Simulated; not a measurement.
# A defect in a wire: Pd wire along [110], 3 atoms a period, Sn in place of one Pd, part 2 of 3

Wanted: the relaxed defect and the transmission past it, beside the channels of the perfect wire.

DFT PBE, plane waves, PAW; relaxation of a wire's period (the session's first sound run).

So far. Step 2 (The relaxed wire): The cell's length comes to 2.594 Å with no moment.

### Step 3. The perfect wire

This step: DFT PBE, plane waves, PAW; channels and complex bands of a perfect wire.

At the relaxed period the Bloch states of the perfect wire are found at each energy: those that move forward count the open channels, and those that decay describe how a disturbance dies away inside the wire itself. An energy step of 0.05 eV is too coarse for the program's thermal average, and saves time.

Input file input.yaml:

```yaml
crystal:
  lattice:
    - [8.77, 0.0, 0.0]
    - [0.0, 9.586, 0.0]
    - [0.0, 0.0, 2.5941550949]
  atoms:
    - { symbol: Pd, position: [0.386206698, 0.634669844, 0.0] }
    - { symbol: Pd, position: [0.386206698, 0.365330156, 0.0] }
    - { symbol: Pd, position: [0.615271894, 0.5, 0.5] }
kpoints:
  mp_grid: { grid: [1, 1, 31] }
scf:
  occupations: { method: fermi_dirac, width: 0.05 }
hamiltonian:
  xc: pbe
output:
  transmission:
    e_range: [-1.5, 1.5]
    de: 0.05
    kmesh: [1, 1]
    reduced_basis: true
    leads: [[0, 0]]
basis:
  ecutwfc: "340 eV"
```

Command:

```
> dft run input.yaml --threads 8 --pin off --max-ram 16384MiB --backend cpu --events-out ev --progress --plain --runs-dir out
```

Numbers of over 12 decimals in the logs are rounded to 6 here.

Log:

```text
Warning: basis.ecutwfc = 340 eV is below the records' recommended 420 eV, and the density's cutoff is lower with it unless basis.ecutrho_ratio is high enough to keep the records' density cutoff: compare with a run at a higher cutoff
[...]
Crystal: 3 atoms, lattice volume = 218.089 Å³
Basis set: ecut = 340 eV, 3073 PW (Γ)
Bands: 33, of which v1, the nominal top of the filled ones, is band 27 counted from 1 (26 counted from 0)
Symmetry: 4 space group operations
[...]
k-points: 16 of 31
[...]
SCF iter   1: F=—  HF=-20914.548540 eV  |F-HF|=—  |Δ(HF+E_count)|=         —  Δρ=9.92e-3  dr2=1.89e-1  ethr=1.77e-3  ⟨swp⟩=6.9  Hψ=2242  notcnv=0  defer=1
[...]
SCF iter   9: F=-20914.535998 eV  HF=-20914.535998 eV  |F-HF|=4.32e-9  |Δ(HF+E_count)|=   2.19e-8  Δρ=1.80e-6  dr2=6.33e-9  ethr=1.85e-10  ⟨swp⟩=6.2  Hψ=1321  notcnv=0
SCF 1 converged in 9 iterations: F = -20914.535998 eV  dr2 = 6.33e-9
[...]
transmission: 3 of 18 steps passed
transmission: 6 of 18 steps passed
[...]
transmission: 18 of 18 steps passed
SCF converged after 9 iterations
Free energy (F): -20914.535998 eV
[...]
Internal energy: -20914.486405 eV  (E = F + TS)
E sigma→0 (E₀):  -20914.511202 eV
Entropy (-TS):   -0.049593 eV (-16.531 meV/atom)
Fermi energy:    0.293984 eV
[...]
--- Band table (eV; the first three rows and the last of 16) ---
  k-point 0: bands = [... 23 lower, -0.2468, -0.2352, 0.2931, 0.5062, 0.5495, 0.7232, 0.9273, 2.6335, ... 2 higher]
  k-point 1: bands = [... 23 lower, -0.2751, -0.1927, 0.2435, 0.4635, 0.5003, 0.7837, 0.9734, 2.6923, ... 2 higher]
  k-point 2: bands = [... 23 lower, -0.3693, -0.1219, 0.1372, 0.3554, 0.3718, 0.9190, 1.0970, 2.8536, ... 2 higher]
  k-point 15: bands = [... 23 lower, -0.1856, 0.0072, 0.2417, 0.7377, 3.6999, 4.6304, 5.8743, 7.0840, ... 2 higher]
--- Transmission ---
  basis      : 599 plane waves across, 3 finite elements along
  points     : 1, standing for a mesh of 1 x 1
  energies   : 61 from -1.500000 to 1.500000 eV about the Fermi level, 0.050000 eV apart; the leads are filled to 0.000000 eV, and channels, transmission and decay are at 0.000000 eV
  crystal 0  : Pd3, at the sites [0, 0], period 2.5942 Å: whole cells are its period
    offset         : up to 0.0000 Å between an atom of the period and one for which it stands
    channels       : 4.000000e0 a spin
    conductance    : none, the energies end too early or step too widely for 300 K: set another output.transmission.e_range or a lower de, or, where they end at an eighth of basis.ecutwfc, a higher one
```

Run time: 19 s. Hardware: 8 threads of Arm Neoverse V2, shared host; peak memory 1.1 GiB.

This step gave:

- energy at zero smearing: -20914.5112 eV
- channels at the energy nearest the Fermi level, one spin: 4
- band gap: 0 eV

The open channels of the lead, one spin by energy, zero at the Fermi level:

| energy (eV) | open channels of the lead, one spin |
| --- | --- |
| -1.50 | 6 |
| -1.40 | 6 |
| -1.30 | 5 |
| -1.20 | 6 |
| -1.10 | 6 |
| -1.00 | 7 |
| -0.90 | 6 |
| -0.80 | 5 |
| -0.65 | 8 |
| -0.55 | 10 |
| -0.45 | 7 |
| -0.35 | 5 |
| -0.25 | 4 |
| -0.15 | 6 |
| -0.05 | 6 |
| 0.00 | 4 |
| 0.05 | 4 |
| 0.15 | 4 |
| 0.25 | 3 |
| 0.35 | 2 |
| 0.45 | 3 |
| 0.55 | 2 |
| 0.65 | 3 |
| 0.80 | 3 |
| 0.90 | 3 |
| 1.00 | 3 |
| 1.10 | 3 |
| 1.20 | 3 |
| 1.30 | 3 |
| 1.40 | 3 |
| 1.50 | 3 |

The slowest values at each energy, most degenerate partners merged, listed up to 1.5 1/Å. The Im kz of the slowest decaying states by energy, zero at the Fermi level:

| energy (eV) | decay 1 (Å⁻¹) | decay 2 (Å⁻¹) | decay 3 (Å⁻¹) | decay 4 (Å⁻¹) |
| --- | --- | --- | --- | --- |
| -1.50 | 0.0377 | 0.341 | 0.345 | 0.649 |
| -1.40 | 0.0454 | 0.329 | 0.330 | 0.659 |
| -1.25 | 0.0827 | 0.292 | 0.308 | 0.531 |
| -1.15 | 0.118 | 0.136 | 0.257 | 0.289 |
| -1.00 | 0.0415 | 0.173 | 0.182 | 0.251 |
| -0.90 | 0.122 | 0.128 | 0.205 | 0.216 |
| -0.80 | 0.0200 | 0.122 | 0.169 | 0.218 |
| -0.65 | 0.0575 | 0.114 | 0.370 | 0.376 |
| -0.55 | 0.0249 | 0.358 | 0.508 | 0.783 |
| -0.40 | 0.0130 | 0.129 | 0.133 | 0.216 |
| -0.30 | 0.0644 | 0.0817 | 0.162 | 0.206 |
| -0.20 | 0.126 | 0.183 | 0.260 | 0.356 |
| -0.05 | 0.200 | 0.270 | 0.324 | 0.358 |
| 0.00 | 0.0173 | 0.0987 | 0.203 | 0.342 |
| 0.05 | 0.0716 | 0.141 | 0.204 | 0.359 |
| 0.20 | 0.113 | 0.197 | 0.219 | 0.364 |
| 0.30 | 0.0727 | 0.0820 | 0.133 | 0.185 |
| 0.40 | 0.0483 | 0.121 | 0.167 | 0.171 |
| 0.55 | 0.0985 | 0.126 | 0.176 | 0.214 |
| 0.65 | 0.179 | 0.194 | 0.235 | 0.354 |
| 0.80 | 0.214 | 0.236 | 0.260 | 0.381 |
| 0.90 | 0.223 | 0.267 | 0.273 | 0.383 |
| 1.00 | 0.230 | 0.284 | 0.295 | 0.383 |
| 1.15 | 0.235 | 0.297 | 0.332 | 0.383 |
| 1.25 | 0.236 | 0.304 | 0.355 | 0.382 |
| 1.40 | 0.234 | 0.310 | 0.378 | 0.387 |
| 1.50 | 0.230 | 0.313 | 0.375 | 0.407 |

At the computed energy nearest the Fermi level there are 4 channels a spin.

### Step 4. Relaxing the junction

This step: DFT PBE, plane waves, PAW; relaxation of a junction in a wire, ends held.

System of this step: Pd wire along [110], 3 atoms a period, Sn in place of one Pd. The cell holds 27 atoms: 26 Pd and 1 Sn. Cell: a = 8.770 Å, b = 9.586 Å, c = 23.347 Å, α = 90.0°, β = 90.0°, γ = 90.0°. Regions: held atoms, 18 atoms (18 Pd); free atoms, 9 atoms (8 Pd and 1 Sn). Vacuum lies along a and b. The structure's axis is c.

9 atoms at the defect are free to relax, while 18 stay where the perfect wire has them, so that the ends still repeat as a lead. The cutoff is set under the files' recommended one to save time.

Input file input.yaml:

```yaml
crystal:
  lattice:
    - [8.77, 0.0, 0.0]
    - [0.0, 9.586, 0.0]
    - [0.0, 0.0, 23.3473958538]
  atoms:
    - { symbol: Pd, position: [0.386206698, 0.634669844, 0.0] }
    - { symbol: Pd, position: [0.386206698, 0.365330156, 0.0] }
    - { symbol: Pd, position: [0.615271894, 0.5, 0.055555556] }
    - { symbol: Pd, position: [0.386206698, 0.634669844, 0.111111111] }
    - { symbol: Pd, position: [0.386206698, 0.365330156, 0.111111111] }
    - { symbol: Pd, position: [0.615271894, 0.5, 0.166666667] }
    - { symbol: Pd, position: [0.386206698, 0.634669844, 0.222222222] }
    - { symbol: Pd, position: [0.386206698, 0.365330156, 0.222222222] }
    - { symbol: Pd, position: [0.615271894, 0.5, 0.277777778] }
    - { symbol: Pd, position: [0.386206698, 0.634669844, 0.333333333] }
    - { symbol: Pd, position: [0.386206698, 0.365330156, 0.333333333] }
    - { symbol: Pd, position: [0.615271894, 0.5, 0.388888889] }
    - { symbol: Pd, position: [0.386206698, 0.634669844, 0.444444444] }
    - { symbol: Pd, position: [0.386206698, 0.365330156, 0.444444444] }
    - { symbol: Sn, position: [0.615271894, 0.5, 0.5], spin: 0.3 }
    - { symbol: Pd, position: [0.386206698, 0.634669844, 0.555555556] }
    - { symbol: Pd, position: [0.386206698, 0.365330156, 0.555555556] }
    - { symbol: Pd, position: [0.615271894, 0.5, 0.611111111] }
    - { symbol: Pd, position: [0.386206698, 0.634669844, 0.666666667] }
    - { symbol: Pd, position: [0.386206698, 0.365330156, 0.666666667] }
    - { symbol: Pd, position: [0.615271894, 0.5, 0.722222222] }
    - { symbol: Pd, position: [0.386206698, 0.634669844, 0.777777778] }
    - { symbol: Pd, position: [0.386206698, 0.365330156, 0.777777778] }
    - { symbol: Pd, position: [0.615271894, 0.5, 0.833333333] }
    - { symbol: Pd, position: [0.386206698, 0.634669844, 0.888888889] }
    - { symbol: Pd, position: [0.386206698, 0.365330156, 0.888888889] }
    - { symbol: Pd, position: [0.615271894, 0.5, 0.944444444] }
magnetization:
  spin_polarized: true
kpoints:
  mp_grid: { grid: [1, 1, 1] }
scf:
  occupations: { method: fermi_dirac, width: 0.1 }
hamiltonian:
  xc: pbe
relax:
  constraints:
    - { sites: [0, 1, 2, 3, 4, 5, 6, 7, 8, 18, 19, 20, 21, 22, 23, 24, 25, 26] }
  f_tol: 0.07
  max_steps: 30
basis:
  ecutwfc: "340 eV"
```

Log:

```text
[...]
Warning: crystal.symmetry: narrowed to the stabiliser of the relax constraints — unitary ops 4 → 2; lowered at sites 9, 10, 18, 19 (the operations that carried what is held of a site onto what its image site leaves free; the constrained walk keeps no symmetry that its constraints do not admit)
[...]
Crystal: 27 atoms, lattice volume = 1962.797 Å³
Basis set: ecut = 340 eV, 27957 PW (Γ), exchange–correlation on 108×120×288 points (8 copies of the dense FFT grid, shifted against one another)
Bands: 290, of which v1, the nominal top of the filled ones, is band 241 counted from 1 (240 counted from 0)
Symmetry: 2 space group operations
k-points: 1
[...]
Starting moments: Σ|m| = 0.3 μB on 1 of 27 sites
[...]
SCF iter   1: F=—  HF=-187308.611254 eV  |F-HF|=—  |Δ(HF+E_count)|=         —  Δρ=3.58e-2 (↑3.57e-2 ↓3.58e-2)  dr2=1.30e2  dr2_m=5.64e-2  M=0.013 μB ∫|m|=0.039 μB  β_m=0.30  ethr=3.10e-3  ⟨swp⟩=8.0  Hψ=2358  notcnv=0
[...]
SCF iter  11: F=-187285.201370 eV  HF=-187285.201376 eV  |F-HF|=6.73e-6  |Δ(HF+E_count)|=   1.84e-5  Δρ=7.64e-6 (↑7.64e-6 ↓7.62e-6)  dr2=8.84e-6  dr2_m=1.27e-7  M=-0.000 μB ∫|m|=0.001 μB  ethr=1.45e-8  ⟨swp⟩=3.0  Hψ=1330  notcnv=0
[...]
SCF 1 converged in 11 iterations: F = -187285.201370 eV  dr2 = 8.84e-6
[...]
relax step   1: F+E_penalty+E_count = -187285.20136975 eV  Δ(F+E_penalty+E_count) = +0.000e0 eV  max|allowed force component| = 4.326e-1 eV/Å  Δτ_max = 0.0000 Å  (11 SCF iters, dr2 threshold 1.00e-4 eV, accepted)
[...]
SCF iter   7: F=-187285.246334 eV  HF=-187285.246335 eV  |F-HF|=1.30e-6  |Δ(HF+E_count)|=   2.75e-6  Δρ=3.40e-6 (↑3.40e-6 ↓3.37e-6)  dr2=2.07e-6  dr2_m=2.96e-9  M=-0.000 μB ∫|m|=0.000 μB  ethr=2.43e-9  ⟨swp⟩=3.0  Hψ=1351  notcnv=0
[...]
SCF 2 converged in 7 iterations: F = -187285.246334 eV  dr2 = 2.07e-6
relax step   2: F+E_penalty+E_count = -187285.24633389 eV  Δ(F+E_penalty+E_count) = -4.496e-2 eV  max|allowed force component| = 1.869e-1 eV/Å  Δτ_max = 0.0686 Å  (7 SCF iters, dr2 threshold 1.17e-5 eV, accepted)
SCF iter   1: F=—  HF=-187285.250815 eV  |F-HF|=—  |Δ(HF+E_count)|=         —  Δρ=2.87e-4 (↑2.54e-4 ↓2.87e-4)  dr2=9.64e-3  dr2_m=1.45e-4  M=-0.000 μB ∫|m|=0.002 μB  β_m=0.30  ethr=2.19e-5  ⟨swp⟩=3.0  Hψ=1002  notcnv=0  defer=46
[...]
SCF iter   8: F=-187285.251474 eV  HF=-187285.251474 eV  |F-HF|=2.91e-8  |Δ(HF+E_count)|=   2.55e-8  Δρ=4.61e-7 (↑4.54e-7 ↓4.61e-7)  dr2=4.07e-8  dr2_m=9.94e-11  M=-0.000 μB ∫|m|=0.000 μB  ethr=2.07e-11  ⟨swp⟩=3.0  Hψ=1340  notcnv=0
[...]
SCF 3 converged in 8 iterations: F = -187285.251474 eV  dr2 = 4.07e-8
relax step   3: F+E_penalty+E_count = -187285.25147428 eV  Δ(F+E_penalty+E_count) = -5.140e-3 eV  max|allowed force component| = 1.788e-2 eV/Å  Δτ_max = 0.0255 Å  (8 SCF iters, accepted)
SCF converged after 8 iterations
Magnetization: -0.0001 μB (241.0000 up, 241.0000 down)
Absolute magnetization: 0.0001 μB (∫|ρ↑−ρ↓|, with the PAW one-centre terms)
[...]
Per-site moments (μB) at R_I (Å): [(-1.0025514206273544e-6, 1.065030), (-1.002551420627352e-6, 1.065030), (-1.48096015503101e-6, 1.070089), (-1.4364422519339633e-6, 1.065030), (-1.436442251933965e-6, 1.065030), (-2.3572887276219485e-6, 1.070089), (-2.4999931247293744e-6, 1.062690), (-2.4999931247293778e-6, 1.062690), (-3.202135556355499e-6, 1.070089), (-1.7994567067591793e-6, 1.057992), (-1.7994567067591767e-6, 1.057 [...]
Free energy (F): -187285.251474 eV
[...]
Internal energy: -187283.727313 eV  (E = F + TS)
E sigma→0 (E₀):  -187284.489394 eV
Entropy (-TS):   -1.524161 eV (-56.450 meV/atom)
Fermi energy:    0.349073 eV
[...]
--- Forces (eV/Å), atoms counted from 1 ---
  atom   1  Pd     0.04136351    -0.09415235    -0.00152511
  atom   2  Pd     0.04136351     0.09415235    -0.00152511
  atom   3  Pd    -0.04179137     0.00000000     0.01909846
  atom   4  Pd     0.00605718    -0.05897027     0.01145899
  atom   5  Pd     0.00605718     0.05897027     0.01145899
  atom   6  Pd     0.01218825     0.00000000    -0.03493224
  atom   7  Pd     0.00366560    -0.10057290    -0.08956324
  atom   8  Pd     0.00366560     0.10057290    -0.08956324
  atom   9  Pd    -0.02880843     0.00000000    -0.05251518
  atom  10  Pd     0.00430598    -0.00137165     0.00866738
  atom  11  Pd     0.00430598     0.00137165     0.00866738
  atom  12  Pd     0.00568141     0.00000000     0.01787917
  atom  13  Pd    -0.00540084    -0.00265997    -0.00465555
  atom  14  Pd    -0.00540084     0.00265997    -0.00465555
  atom  15  Sn    -0.00928792     0.00000000     0.00145861
  atom  16  Pd    -0.00602551    -0.00234237     0.00124185
  atom  17  Pd    -0.00602551     0.00234237     0.00124185
  atom  18  Pd     0.00222473     0.00000000    -0.01050745
  atom  19  Pd     0.06012090    -0.13169233     0.11801094
  atom  20  Pd     0.06012090     0.13169233     0.11801094
  atom  21  Pd    -0.14601411     0.00000000    -0.02379591
  atom  22  Pd     0.00757075    -0.10501643     0.00435356
  atom  23  Pd     0.00757075     0.10501643     0.00435356
  atom  24  Pd     0.00602822     0.00000000     0.02675236
  atom  25  Pd     0.00796625    -0.06049336    -0.00869141
  atom  26  Pd     0.00796625     0.06049336    -0.00869141
  atom  27  Pd    -0.03960102     0.00000000    -0.02197739
  max |Σ_I F_I| component: 1.33e-4 eV/Å
--- Relaxed structure (3 steps of the walk, 3 accepted, 0 SCFs on fresh bases) ---
  F+E_penalty+E_count = -187285.25147428 eV   max|allowed force component| = 1.788e-2 eV/Å
  atoms:
    - { symbol: Pd, position: [0.386206698, 0.634669844, 0.0] }
    - { symbol: Pd, position: [0.386206698, 0.365330156, 0.0] }
    - { symbol: Pd, position: [0.615271894, 0.5, 0.055555556] }
    - { symbol: Pd, position: [0.386206698, 0.634669844, 0.111111] }
    - { symbol: Pd, position: [0.386206698, 0.365330156, 0.111111] }
    - { symbol: Pd, position: [0.615271894, 0.5, 0.166666667] }
    - { symbol: Pd, position: [0.386206698, 0.634669844, 0.222222] }
    - { symbol: Pd, position: [0.386206698, 0.365330156, 0.222222] }
    - { symbol: Pd, position: [0.615271894, 0.5, 0.277777778] }
    - { symbol: Pd, position: [0.387688, 0.633780, 0.332563] }
    - { symbol: Pd, position: [0.387688, 0.366220, 0.332563] }
    - { symbol: Pd, position: [0.621776, 0.5, 0.389855] }
    - { symbol: Pd, position: [0.383105, 0.634016, 0.443390] }
    - { symbol: Pd, position: [0.383105, 0.365984, 0.443390] }
    - { symbol: Sn, position: [0.618619, 0.5, 0.499924] }
    - { symbol: Pd, position: [0.382714, 0.634036, 0.555912] }
    - { symbol: Pd, position: [0.382714, 0.365964, 0.555912] }
    - { symbol: Pd, position: [0.620635, 0.5, 0.610035] }
    - { symbol: Pd, position: [0.386206698, 0.634669844, 0.666666667] }
    - { symbol: Pd, position: [0.386206698, 0.365330156, 0.666666667] }
    - { symbol: Pd, position: [0.615271894, 0.5, 0.722222222] }
    - { symbol: Pd, position: [0.386206698, 0.634669844, 0.777777778] }
    - { symbol: Pd, position: [0.386206698, 0.365330156, 0.777777778] }
    - { symbol: Pd, position: [0.615271894, 0.5, 0.833333333] }
    - { symbol: Pd, position: [0.386206698, 0.634669844, 0.888888889] }
    - { symbol: Pd, position: [0.386206698, 0.365330156, 0.888888889] }
    - { symbol: Pd, position: [0.615271894, 0.5, 0.944444444] }
```

Run time: 21 s. Hardware: 8 threads; peak memory 2.4 GiB; 2.6 min of CPU time.

Relaxation path:

| step | energy less that of the first step (eV) | largest force component (eV/Å) |
| --- | --- | --- |
| 1 | 0.0000 | 0.4326 |
| 2 | -0.0450 | 0.1869 |
| 3 | -0.0501 | 0.0179 |

The atoms that moved most (Å):

| atom | dx | dy | dz | length |
| --- | --- | --- | --- | --- |
| Pd12 | 0.057 | 0.000 | 0.023 | 0.061 |
| Pd18 | 0.047 | 0.000 | -0.025 | 0.053 |
| Pd14 | -0.027 | 0.006 | -0.025 | 0.037 |
| Pd13 | -0.027 | -0.006 | -0.025 | 0.037 |
| Pd16 | -0.031 | -0.006 | 0.008 | 0.032 |
| Pd17 | -0.031 | 0.006 | 0.008 | 0.032 |
| Sn15 | 0.029 | 0.000 | -0.002 | 0.029 |
| Pd10 | 0.013 | -0.009 | -0.018 | 0.024 |

Numbers from this step:

```
energy at zero smearing : -187284.4894 eV
```

The largest force component on a free atom ends at 0.018 eV/Å, under the limit of 0.07. Sn ends nearest to Pd at 2.57 Å, Pd at 2.57 Å, Pd at 2.76 Å, Pd at 2.76 Å, Pd at 2.77 Å and Pd at 2.77 Å.

(Part 2 of 3 ends here.)

[Logs are printed without paths, hosts, clocks, repeated set-up lines and the standing remarks that a program may print on its own settings, such as how far it seeks lower states.]

[Hosts, paths, dates, database ids (printed as entryN), source tags and the programs' standing remarks are cut or masked in the printed files.]
